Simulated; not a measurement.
SrClBr (Janus 2H monolayer) was relaxed with 5 functionals, cell and atoms free, the symmetry of the start kept (meshes: PBE 12×12×1, r2SCAN 6×6×1, PBEsol 6×6×1, LDA 6×6×1, HSE06 6×6×1). Note: simulated data, non-magnetic, for a generated structure that need not be the stable one.

The HSE06 result:
```yaml
crystal:
  lattice:
    - [4.28395, 0.00000, 0.00000]
    - [-2.14198, 3.71001, 0.00000]
    - [0.00000, 0.00000, 31.41610]
  atoms:
    - { symbol: Sr, position: [0.33333, 0.66667, 0.28897] }
    - { symbol: Cl, position: [0.66667, 0.33333, 0.33977] }
    - { symbol: Br, position: [0.66667, 0.33333, 0.23069] }
```
Periodic in the plane only; c spans the vacuum.

The sheet's in-plane cell has a = 4.284 Å, b = 4.284 Å (γ = 120.0°), and its outermost atoms lie 3.43 Å apart along the normal. Around Sr lie 3 Cl at 2.94 Å and 3 Br at 3.08 Å; around Cl lie 3 Sr at 2.94 Å; around Br lie 3 Sr at 3.08 Å.

Question: What lattice does PBE give?

Answer: a = 4.295 Å; the area differs by +0.5 % from HSE06's. Sr has 3 Cl at 2.96 Å and 3 Br at 3.09 Å; Cl has 3 Sr at 2.96 Å; Br has 3 Sr at 3.09 Å.

Question: How does the cell change with PBEsol?

Answer: a = 4.212 Å; the area differs by -3.3 % from HSE06's. Around Sr lie 3 Cl at 2.91 Å and 3 Br at 3.04 Å; around Cl lie 3 Sr at 2.91 Å; around Br lie 3 Sr at 3.04 Å.

Question: Held at the r2SCAN cell, what mean stress do LDA and PBE find, and does its sign point to their own minimum?

Answer: Yes. LDA -1.45 N/m, and its relaxed area is -6.0 % from r2SCAN's; PBE +0.31 N/m, and its relaxed area is +1.4 % from r2SCAN's. Compression counts positive, so a positive stress asks for a larger cell.

Wall-clock times with 3 atoms in the input: LDA single point, 2.6 s; PBE band structure, 3.3 s; LDA relaxation, 4.2 s; PBEsol relaxation, 5.2 s; PBE relaxation, 9.3 s; r2SCAN relaxation, 13 s; HSE06 relaxation, 2.3 min. They ran on 4 threads of AMD EPYC 9R45 (Zen 5). Launch command: `dft run input.yaml --threads 4 --pin off --max-ram 5529MiB --backend cpu --events-out ev --progress --plain --runs-dir out`. This isn't a like-for-like benchmark. The hosts were shared, and the program was a development build.
